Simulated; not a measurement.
**Harmonic thermodynamics of Ga₂SbP**

These are results of an electronic-structure code, DFT PBE, scalar-relativistic, plane waves, PAW, not measurements. Plane waves to 420 eV; Γ-centred k mesh 12×12×6; Fermi-Dirac smearing of 0.15 eV. No spin polarisation. Phonons by linear response, acoustic sum rule imposed.

Relaxed structure:
```
CELL_PARAMETERS angstrom
4.13112 0.00000 0.00000
-2.06556 3.57766 0.00000
0.00000 0.00000 6.84024
ATOMIC_POSITIONS crystal
Ga 0.00000 0.00000 0.52445
Ga 0.66667 0.33333 0.97785
Sb 0.66667 0.33333 0.37151
P 0.00000 0.00000 0.87419
```

The cell was built by swapping an element in a database structure (itself possibly hypothetical) and relaxing; it need not be the stable form of this composition. In a metal, frequencies and elastic constants depend on the k mesh and the smearing, soft modes and shear constants most. Some empty bands missed the eigensolver's threshold. Spin–orbit coupling is left out, which matters for heavy elements. A semilocal functional can close a gap that the real compound has.

Force constants from linear response on a 3×3×2 q mesh, interpolated to a fine mesh.

Phonon density of states, in bins of 5 cm⁻¹:
| bin centre (cm⁻¹) | share of modes (%) |
| --- | --- |
| 2.5 | 0.0 |
| 7.5 | 0.0 |
| 12.5 | 0.0 |
| 17.5 | 0.1 |
| 22.5 | 0.1 |
| 27.5 | 0.2 |
| 32.5 | 0.4 |
| 37.5 | 0.7 |
| 42.5 | 1.9 |
| 47.5 | 2.3 |
| 52.5 | 1.8 |
| 57.5 | 2.2 |
| 62.5 | 3.1 |
| 67.5 | 3.7 |
| 72.5 | 3.1 |
| 77.5 | 3.5 |
| 82.5 | 3.2 |
| 87.5 | 3.4 |
| 92.5 | 2.1 |
| 97.5 | 1.1 |
| 102.5 | 0.9 |
| 107.5 | 0.7 |
| 112.5 | 0.6 |
| 117.5 | 0.3 |
| 122.5 | 0.3 |
| 127.5 | 0.3 |
| 132.5 | 0.5 |
| 137.5 | 0.6 |
| 142.5 | 0.7 |
| 147.5 | 1.0 |
| 152.5 | 1.4 |
| 157.5 | 1.4 |
| 162.5 | 1.5 |
| 167.5 | 1.6 |
| 172.5 | 2.2 |
| 177.5 | 2.8 |
| 182.5 | 0.4 |
| 187.5 | 1.2 |
| 192.5 | 1.7 |
| 197.5 | 1.7 |
| 202.5 | 1.8 |
| 207.5 | 2.2 |
| 212.5 | 2.3 |
| 217.5 | 3.4 |
| 222.5 | 8.5 |
| 227.5 | 2.1 |
| 232.5 | 0.0 |
| 237.5 | 0.0 |
| 242.5 | 0.0 |
| 247.5 | 0.0 |
| 252.5 | 0.0 |
| 257.5 | 0.2 |
| 262.5 | 0.8 |
| 267.5 | 1.3 |
| 272.5 | 2.6 |
| 277.5 | 2.2 |
| 282.5 | 1.6 |
| 287.5 | 4.2 |
| 292.5 | 3.6 |
| 297.5 | 0.2 |
| 302.5 | 0.0 |
| 307.5 | 0.0 |
| 312.5 | 0.0 |
| 317.5 | 0.0 |
| 322.5 | 3.0 |
| 327.5 | 4.8 |
| 332.5 | 0.5 |

(1) How much zero-point energy does an atom carry?

(2) How large are the vibrational entropy and heat capacity at 300 K?

(3) Tabulate them against temperature.

Answers

(1) 32.8 meV.

(2) S = 4.13 k_B and C_V = 2.79 k_B per atom, 93 % of the Dulong–Petit value.

(3)
| T (K) | F_vib (meV/atom) | S (k_B/atom) | C_V (k_B/atom) |
| --- | --- | --- | --- |
| 100 | 27.6 | 1.49 | 1.82 |
| 200 | 7.7 | 3.04 | 2.57 |
| 300 | -23.4 | 4.13 | 2.79 |
| 400 | -62.7 | 4.94 | 2.88 |
| 500 | -108.1 | 5.59 | 2.92 |
| 600 | -158.7 | 6.12 | 2.94 |
| 700 | -213.5 | 6.58 | 2.96 |
| 800 | -271.9 | 6.98 | 2.97 |
| 900 | -333.6 | 7.33 | 2.97 |
| 1000 | -398.1 | 7.64 | 2.98 |

Cost: 1 run of about 64 core-minutes, on Oxide Virtual Turin-like Processor (Zen 5) (shared hosts).